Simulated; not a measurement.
# SnTeSe: rattling a relaxed structure

The structure comes from a generated guess, relaxed at this level; another structure or a mixture of phases may lie lower.

Theory: DFT PBE, scalar-relativistic, plane waves, PAW. Plane waves to 420 eV, a k mesh through Γ of 10×10×4 on the computed 6-atom cell and Gaussian smearing (0.10 eV); no spin polarisation.

The cell below (6 atoms, space group P4/nmm (No. 129)) is relaxed within its symmetry.

```xyz
6
Lattice="4.2773 0.0000 0.0000 0.0000 4.2773 0.0000 0.0000 0.0000 10.0942" Properties=species:S:1:pos:R:3 pbc="T T T"
Sn    0.0000    2.1387    3.6097
Sn    2.1387    0.0000    6.4845
Te    0.0000    0.0000    0.0000
Te    2.1387    2.1387    0.0000
Se    0.0000    2.1387    6.3612
Se    2.1387    0.0000    3.7330
```

For the test a repeat of it with 12 atoms (edges 4.28, 8.55, 10.09 Å) was strained at random (σ = 1.5 % a component), the atoms were moved at random (σ = 0.05 Å), and all was relaxed again on a coarse 6×4×2 mesh (in the run’s order of axes) with 0.20 eV smearing, with no symmetry imposed.

No dispersion correction is applied, so the spacing and binding between layers, chains or molecules are poorly described. These runs have no spin–orbit coupling, which can matter for Te.

Question: What happens?

Answer: It doesn't return. The energy falls by 22 meV/atom on that mesh, the volume changes by -0.4 %, and the end has space group Pm (No. 6) at a loose tolerance. Relaxed again on a 10×10×4 mesh with 0.10 eV smearing, the new structure lies 25 meV/atom below the first (mesh in the axes of the run's cell; the cell below is made exact in the group named). Space group P4/nmm (No. 129), tetragonal, a = 4.222 Å, c = 10.495 Å. Around Sn lie 5 Se at 2.86–2.99 Å and 1 Te at 3.43 Å; around Te lie 4 Te at 3.08 Å and 1 Sn at 3.43 Å; Se has 5 Sn at 2.86–2.99 Å.

```cif
data_structure
_symmetry_space_group_name_H-M 'P 1'
_symmetry_Int_Tables_number 1
_cell_length_a 4.2218
_cell_length_b 4.2218
_cell_length_c 10.4954
_cell_angle_alpha 90.000
_cell_angle_beta 90.000
_cell_angle_gamma 90.000
_cell_volume 187.07
loop_
_atom_site_label
_atom_site_type_symbol
_atom_site_fract_x
_atom_site_fract_y
_atom_site_fract_z
_atom_site_occupancy
Sn1 Sn 0.00000 0.50000 0.63813 1
Sn2 Sn 0.50000 0.00000 0.36187 1
Te1 Te 0.50000 0.00000 0.03530 1
Te2 Te 0.00000 0.50000 0.96470 1
Se1 Se 0.00000 0.50000 0.36587 1
Se2 Se 0.50000 0.00000 0.63413 1
```

Wall-clock times, where recorded: PBE single point (12 atoms), 14 s; PBE cell relaxation (3 runs, 6 to 12 atoms), 19 s to 7.7 min each. They ran on 4 threads of AMD EPYC 7R43 (Zen 3). Launch command: `dft run input.yaml --threads 4 --pin off --max-ram 8192MiB --backend cpu --events-out ev --progress --plain --runs-dir out`. This isn't a like-for-like benchmark. The hosts were shared with other jobs. The program was a development build.
